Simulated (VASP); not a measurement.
# AlGaN2 (I-42d) in VASP: a series of runs

The runs below take AlGaN2 through relaxation of cell and atoms, with PBE.

Program: VASP 6.6.1. These are calculated values, not measurements. Logs are shortened: lines on timing, memory, paths and dates and some standing lists are left out, and cuts for length are marked.

### 1 The crystal as given

The structure is tetragonal, space group I-42d (No. 122). The conventional cell has a = 4.544 Å, b = 4.544 Å, c = 9.067 Å, α = 90.00°, β = 90.00°, γ = 90.00°. Al (site symmetry -4) has 4 N at 1.94 Å as nearest neighbours. Ga (site symmetry -4) has 4 N at 1.99 Å as nearest neighbours. Around N (site symmetry 2) lie 2 Al at 1.94 Å and 2 Ga at 1.99 Å.

The cell was built by a generator and needn't be a form met in nature.

### 2 Relaxation of cell and atoms, PBE

Input file INCAR:

```
PREC = Normal
ENCUT = 520
EDIFF = 1E-4
ISMEAR = 0
SIGMA = 0.15
LREAL = False
LASPH = True
NELM = 60
ALGO = Fast
ISIF = 3
LWAVE = False
LCHARG = False
GGA = PE
IBRION = 2
NSW = 24
EDIFFG = -0.08
```

Input file KPOINTS:

```
regular mesh
0
Gamma
  4 4 4
```

Input file POSCAR:

```
AlGaN2
1.0
   -2.2718879200      2.2718879200      4.5335880100
    2.2718879200     -2.2718879200      4.5335880100
    2.2718879200      2.2718879200     -4.5335880100
Al Ga N
2 2 4
Direct
    0.0000000000      0.0000000000      0.0000000000
    0.7500000000      0.2500000000      0.5000000000
    0.2500000000      0.7500000000      0.5000000000
    0.5000000000      0.5000000000      0.0000000000
    0.3750000000      0.8850000000      0.0100000000
    0.8750000000      0.3650000000      0.9900000000
    0.6350000000      0.6250000000      0.5100000000
    0.1150000000      0.1250000000      0.4900000000
```

Potentials or basis: VASP PAW PBE potentials, release 64 (Al, Ga_d, N).

Launch:

```
$ cat potpaw_PBE.64/Al/POTCAR potpaw_PBE.64/Ga_d/POTCAR potpaw_PBE.64/N/POTCAR > POTCAR
$ mpirun -np 1 vasp_std > vasp.out
```

OUTCAR:

```text
PREC = Normal
   ENCUT = 520
   EDIFF = 1E-4
   ISMEAR = 0
   LREAL = False
   LASPH = True
   NELM = 60
   ISIF = 3
   GGA = PE
   IBRION = 2
   NSW = 24
   EDIFFG = -0.08

 ion  position               nearest neighbor table
   1  0.000  0.000  0.000-   5 1.94   6 1.94   7 1.94   8 1.94   2 3.21   2 3.21   2 3.21   2 3.21

   2  0.750  0.250  0.500-   7 1.94   8 1.94   5 1.94   6 1.94   1 3.21   1 3.21   1 3.21   1 3.21

   3  0.250  0.750  0.500-   5 1.99   7 1.99   8 1.99   6 1.99
   4  0.500  0.500  0.000-   7 1.99   5 1.99   6 1.99   8 1.99
   5  0.375  0.885  0.010-   1 1.94   2 1.94   3 1.99   4 1.99
   6  0.875  0.365  0.990-   1 1.94   2 1.94   3 1.99   4 1.99
   7  0.635  0.625  0.510-   2 1.94   1 1.94   4 1.99   3 1.99
   8  0.115  0.125  0.490-   2 1.94   1 1.94   4 1.99   3 1.99

  LATTYP: Found a body centered tetragonal cell.
 ALAT       =     4.5437758400
 C/A-ratio  =     1.9955156987

  Lattice vectors:

 A1 = (  -2.2718879200,   2.2718879200,   4.5335880100)
 A2 = (   2.2718879200,  -2.2718879200,   4.5335880100)
 A3 = (   2.2718879200,   2.2718879200,  -4.5335880100)

Analysis of symmetry for initial positions (statically):
=====================================================================
 Subroutine PRICEL returns:
 Original cell was already a primitive cell.

 Routine SETGRP: Setting up the symmetry group for a
 body centered tetragonal supercell.

 Subroutine GETGRP returns: Found  8 space group operations
 (whereof  4 operations were pure point group operations)
 out of a pool of 16 trial point group operations.

The static configuration has the point symmetry S_4 .
 The point group associated with its full space group is D_2d.

Analysis of symmetry for dynamics (positions and initial velocities):
=====================================================================
 Subroutine PRICEL returns:
 Original cell was already a primitive cell.

 Routine SETGRP: Setting up the symmetry group for a
 body centered tetragonal supercell.

 Subroutine GETGRP returns: Found  8 space group operations
 (whereof  4 operations were pure point group operations)
 out of a pool of 16 trial point group operations.

The dynamic configuration has the point symmetry S_4 .
 The point group associated with its full space group is D_2d.

 Subroutine INISYM returns: Found  8 space group operations
 (whereof  4 operations are pure point group operations),
 and found     1 'primitive' translations

----------------------------------------------------------------------------------------

                                     Primitive cell

  volume of cell :      93.6000

  direct lattice vectors                    reciprocal lattice vectors
    -2.271887920  2.271887920  4.533588010     0.000000000  0.220081279  0.110287922
     2.271887920 -2.271887920  4.533588010     0.220081279  0.000000000  0.110287922
     2.271887920  2.271887920 -4.533588010     0.220081279  0.220081279  0.000000000

  length of vectors
     5.556650942  5.556650942  5.556650942     0.246169038  0.246169038  0.311241930

  position of ions in fractional coordinates (direct lattice)
     0.000000000  0.000000000  0.000000000
     0.750000000  0.250000000  0.500000000
     0.250000000  0.750000000  0.500000000
     0.500000000  0.500000000  0.000000000
     0.375000000  0.885000000  0.010000000
     0.875000000  0.365000000  0.990000000
     0.635000000  0.625000000  0.510000000
     0.115000000  0.125000000  0.490000000

  ion indices of the primitive-cell ions
   primitive index   ion index
                 1           1
                 2           2
                 3           3
                 4           4
                 5           5
                 6           6
                 7           7
                 8           8

----------------------------------------------------------------------------------------

 KPOINTS: regular mesh

Automatic generation of k-mesh.
 Grid dimensions read from file:
 generate k-points for:    4    4    4

 Generating k-lattice:

  Cartesian coordinates                     Fractional coordinates (reciprocal lattice)
     0.000000000  0.055020320  0.027571980     0.250000000  0.000000000 -0.000000000
     0.055020320  0.000000000  0.027571980     0.000000000  0.250000000 -0.000000000
     0.055020320  0.055020320  0.000000000     0.000000000  0.000000000  0.250000000

  Length of vectors
     0.061542259  0.061542259  0.077810483

  Shift w.r.t. Gamma in fractional coordinates (k-lattice)
     0.000000000  0.000000000  0.000000000

 Subroutine IBZKPT returns following result:
 ===========================================

 Found     13 irreducible k-points:

 Following reciprocal coordinates:
            Coordinates               Weight
  0.000000  0.000000  0.000000      1.000000
  0.250000  0.000000 -0.000000      8.000000
  0.500000  0.000000 -0.000000      4.000000
  0.250000  0.250000 -0.000000      8.000000
  0.500000  0.250000 -0.000000     16.000000
 -0.250000  0.250000  0.000000      4.000000
  0.500000  0.500000 -0.000000      2.000000
  0.250000  0.250000  0.250000      2.000000
 -0.250000  0.250000  0.250000      4.000000
  0.500000  0.500000  0.250000      4.000000
 -0.250000  0.500000  0.250000      8.000000
 -0.250000 -0.250000  0.250000      2.000000
  0.500000  0.500000  0.500000      1.000000
   k-points           NKPTS =     13   k-points in BZ     NKDIM =     13   number of bands    NBANDS=     31
   number of dos      NEDOS =    301   number of ions     NIONS =      8
   total plane-waves  NPLWV =  32768
   dimension x,y,z NGX =    32 NGY =   32 NGZ =   32
   dimension x,y,z NGXF=    64 NGYF=   64 NGZF=   64
   ions per type =               2   2   4
   NGX,Y,Z   is equivalent  to a cutoff of   9.57,  9.57,  9.57 a.u.
   NGXF,Y,Z  is equivalent  to a cutoff of  19.15, 19.15, 19.15 a.u.
 SYSTEM =  unknown system
   PREC   = normal    normal or accurate (medium, high low for compatibility)
   ISTART =      0    job   : 0-new  1-cont  2-samecut
   ICHARG =      2    charge: 1-file 2-atom 10-const
   ISPIN  =      1    spin polarized calculation?
   LNONCOLLINEAR =      F non collinear calculations
   LSORBIT =      F    spin-orbit coupling
   LASPH  =      T    aspherical Exc in radial PAW
   ENCUT  =  520.0 eV  38.22 Ry    6.18 a.u.  10.33 10.33 10.33*2*pi/ulx,y,z
   NELM   =     60;   NELMIN=  2; NELMDL= -5     # of ELM steps
   EDIFF  = 0.1E-03   stopping-criterion for ELM
   LREAL  =      F    real-space projection
   EDIFFG = -.8E-01   stopping-criterion for IOM
   NSW    =     24    number of steps for IOM
   IBRION =      2    ionic relax: 0-MD 1-quasi-New 2-CG
   NFREE  =      1    steps in history (QN), initial steepest desc. (CG)
   ISIF   =      3    stress and relaxation
   ISYM   =      2    0-nonsym 1-usesym 2-fastsym
   POTIM  = 0.5000    time-step for ionic-motion
   TEBEG  =    0.0;   TEEND  =   0.0 temperature during run
   PSTRESS=    0.0 pullay stress
   NELECT =      52.0000    total number of electrons
   NUPDOWN=      -1.0000    fix difference up-down
   EMIN   =  10.00;   EMAX   =-10.00  energy-range for DOS
   EFERMI =   0.00;   METHOD = LEGACY
   ISMEAR =     0;   SIGMA  =   0.15  broadening in eV -4-tet -1-fermi 0-gaus
   EFERMI_NEDOS =   21; number of points for ismear=-14 and -15
   IALGO  =     68    algorithm
   IMIX   =      4    mixing-type and parameters
     AMIX     =   0.40;   BMIX     =  1.00
     AMIX_MAG =   1.60;   BMIX_MAG =  1.00
  volume/ion in A,a.u.               =      11.70        78.96
  Fermi-wavevector in a.u.,A,eV,Ry     =   1.345811  2.543214 24.642962  1.811207
  Thomas-Fermi vector in A             =   2.473694
   LORBIT       =      0    0 simple, 1 ext, 2 COOP (PROOUT), +10 PAW based schemes
   GGA     = PE    functional components
   LHFCALC =     F    Hartree Fock is set to
   AEXX    =    0.0000 exact exchange contribution
   IVDW    =     0    specifies the selected vdW correction
   LEPSILON=     F    determine dielectric tensor
   LRPA    =     F    only Hartree local field effects (RPA)
 conjugate gradient relaxation of ions
 non-spin polarized calculation
 RMM-DIIS sequential band-by-band and
 Gauss-broadening in eV      SIGMA  =   0.15
  energy-cutoff  :      520.00
  volume of cell :       93.60
 maximum number of plane-waves:      2537
   NGX = 21   NGY = 21   NGZ = 21

--------------------------------------- Ionic step        1  -------------------------------------------

 number of electron      52.0000054 magnetization

 Free energy of the ion-electron system (eV)
  ---------------------------------------------------
  ext. energy  EPLUGINS =         0.00000000
  ---------------------------------------------------
  free energy    TOTEN  =       -53.89476213 eV

  energy without entropy =      -53.89476213  energy(sigma->0) =      -53.89476213

------------------------ aborting loop because EDIFF is reached ----------------------------------------

  FORCE on cell =-STRESS in cart. coord.  units (eV):
  Direction    XX          YY          ZZ          XY          YZ          ZX
  --------------------------------------------------------------------------------------
  -------------------------------------------------------------------------------------
  Total       -4.3716391     -4.3716391     -4.1619102      0.0000000      0.0000000      0.0000000
  in kB      -74.8305665    -74.8305665    -71.2405792      0.0000000      0.0000000      0.0000000
  external PRESSURE =     -73.6339041 kB  Pullay stress =       0.0000000 kB
[... 153 lines left out ...]
  energy  without entropy=      -54.0002453927  energy(sigma->0) =      -54.00024539

--------------------------------------- Ionic step        5  -------------------------------------------

 number of electron      51.9999997 magnetization

 Free energy of the ion-electron system (eV)
  ---------------------------------------------------
  ext. energy  EPLUGINS =         0.00000000
  ---------------------------------------------------
  free energy    TOTEN  =       -54.00195990 eV

  energy without entropy =      -54.00195990  energy(sigma->0) =      -54.00195990

 E-fermi :   5.9324     XC(G=0): -11.1830

 val. band max:        5.2981749979   @ k =   0.0000   0.0000   0.0000
 cond. band min:       7.9732606414   @ k =   0.0000   0.0000   0.0000
 fundamental gap:      2.6750856435
 Fermi energy:         5.9324247599

 k-point     1 :       0.0000    0.0000    0.0000
  band No.  band energies     occupation
      1      -9.9414      2.00000
      2      -8.6325      2.00000
      3      -8.6325      2.00000
      4      -8.6140      2.00000
      5      -7.6902      2.00000
      6      -7.6753      2.00000
[... 466 lines left out ...]
  FREE ENERGIE OF THE ION-ELECTRON SYSTEM (eV)
  ---------------------------------------------------
  free  energy   TOTEN  =       -54.0019598980 eV

  energy  without entropy=      -54.0019598980  energy(sigma->0) =      -54.00195990

 reached required accuracy - stopping structural energy minimisation
```

Wall time 44 s (1 thread of Intel Xeon 6975P-C (Granite Rapids), shared host); peak memory 0.2 GiB.

Results:

```
Free energy                            : -54.0020 eV
Relaxed volume                         : 11.25 Å³/atom
Relaxed cell                           : a = 5.487 Å, b = 5.487 Å, c = 5.487 Å, α = 131.79°, β = 131.79°, γ = 70.56°
Space group after relaxing (to 0.05 Å) : I-42d (No. 122)
Energy gained by relaxing              : 13.4 meV/atom
Ionic steps                            : 5
Pressure after relaxing                : -1.1 GPa
Largest force after relaxing           : 0.015 eV/Å
Band gap on the k mesh                 : 2.68 eV, direct
```

Forces in eV/Å, atoms in the order of the input:
```
Al   0.000  0.000  0.000
Al   0.000  0.000  0.000
Ga   0.000  0.000  0.000
Ga   0.000  0.000  0.000
N    0.015  0.000  0.000
N   -0.015  0.000  0.000
N    0.000  0.015  0.000
N    0.000 -0.015  0.000
```

Step by step:
```
step  energy change (eV)  largest force (eV/Å)  pressure (GPa)  volume (Å³)
   1              0.0000                0.3178           -7.36        93.60
   2             -0.0462                0.0276            6.78        86.50
   3             -0.1055                0.1666            0.18        89.44
   4             -0.1055                0.1657            0.76        89.36
   5             -0.1072                0.0152           -1.06        89.99
```

Final structure:
```
CELL_PARAMETERS angstrom
-2.24104 2.24104 4.47946
2.24104 -2.24104 4.47946
2.24104 2.24104 -4.47946
ATOMIC_POSITIONS crystal
Al 0.00000 0.00000 0.00000
Al 0.75000 0.25000 0.50000
Ga 0.25000 0.75000 0.50000
Ga 0.50000 0.50000 0.00000
N 0.37500 0.88860 0.01360
N 0.87500 0.36140 0.98640
N 0.63860 0.62500 0.51360
N 0.11140 0.12500 0.48640
```

Caveat: the k mesh is coarse (spacing up to 0.49 Å⁻¹), so the values aren't converged; the relaxation stopped at a loose force limit of 0.08 eV/Å, so its end isn't a converged minimum.

### 3 Relaxation of cell and atoms, PBE

INCAR is that of step 2.

Input file KPOINTS:

```
regular mesh
0
Gamma
  4 3 3
```

Input file POSCAR:

```
AlGaN2
1.0
    3.2210354900      0.0000000000      0.0000000000
    0.0000000000      5.5831281900      0.0000000000
    0.0000000000      0.0000000000      5.2047843400
Al Ga N
2 2 4
Direct
    0.0000000000      0.8333300000      0.5000000000
    0.0000000000      0.1666700000      0.0000000000
    0.5000000000      0.3333300000      0.5000000000
    0.5000000000      0.6666700000      0.0000000000
    0.0000000000      0.1666700000      0.3800000000
    0.5000000000      0.6666700000      0.3800000000
    0.0000000000      0.8333300000      0.8800000000
    0.5000000000      0.3333300000      0.8800000000
```

Potentials or basis: VASP PAW PBE potentials, release 64 (Al, Ga_d, N).

Launch:

```
$ cat potpaw_PBE.64/Al/POTCAR potpaw_PBE.64/Ga_d/POTCAR potpaw_PBE.64/N/POTCAR > POTCAR
$ mpirun -np 1 vasp_std > vasp.out
```

It took 33 s on 1 thread of Intel Xeon 6975P-C (Granite Rapids), shared host; peak memory 0.17 GiB.

Results (log left out):

| Property | Result |
| --- | --- |
| Free energy | -54.0398 eV |
| Relaxed volume | 11.20 Å³/atom |
| Relaxed cell | a = 3.177 Å, b = 5.491 Å, c = 5.136 Å, α = 90.00°, β = 90.00°, γ = 90.00° |
| Space group after relaxing (to 0.05 Å) | Pmc2_1 (No. 26) |
| Energy gained by relaxing | 28.6 meV/atom |
| Ionic steps | 4 |
| Pressure after relaxing | -0.3 GPa |
| Largest force after relaxing | 0.079 eV/Å |
| Band gap on the k mesh | 2.83 eV, direct |

Forces on the atoms (eV/Å):
```
Al   0.000  0.065  0.002
Al   0.000 -0.065  0.002
Ga   0.000 -0.048 -0.011
Ga   0.000  0.048 -0.011
N    0.000  0.079  0.000
N    0.000 -0.075  0.008
N    0.000 -0.079  0.000
N    0.000  0.075  0.008
```

Stress tensor (GPa, compression positive):
```
-0.34  0.00  0.00
 0.00 -0.60  0.00
 0.00  0.00  0.01
```

Step by step:
| step | energy change (eV) | largest force (eV/Å) | pressure (GPa) | volume (Å³) |
| --- | --- | --- | --- | --- |
| 1 | 0.0000 | 1.1464 | -7.23 | 93.60 |
| 2 | -0.1660 | 0.2765 | 6.44 | 86.63 |
| 3 | -0.2042 | 0.4246 | 1.74 | 88.64 |
| 4 | -0.2285 | 0.0788 | -0.31 | 89.60 |

Final structure:
```
CELL_PARAMETERS angstrom
3.17679 0.00000 0.00000
0.00000 5.49146 0.00000
0.00000 0.00000 5.13630
ATOMIC_POSITIONS crystal
Al 0.00000 0.83410 0.50075
Al 0.00000 0.16590 0.00075
Ga 0.50000 0.33243 0.50072
Ga 0.50000 0.66757 0.00072
N 0.00000 0.15854 0.37195
N 0.50000 0.67505 0.38658
N 0.00000 0.84146 0.87195
N 0.50000 0.32495 0.88658
```

Levels at points of the mesh, in eV from the valence-band top:
```
           k point  band 23  band 24  band 25  band 26  band 27  band 28  band 29  band 30
(0.00, 0.00, 0.00)    -0.54    -0.07    -0.01     0.00     2.83     4.90     5.55     5.94
(0.50, 0.00, 0.00)    -1.83    -1.80    -1.62    -1.55     5.73     5.84     6.94     7.24
```

Caveat: the k mesh is coarse (spacing up to 0.49 Å⁻¹), so the values aren't converged; the relaxation stopped at a loose force limit of 0.08 eV/Å, so its end isn't a converged minimum.
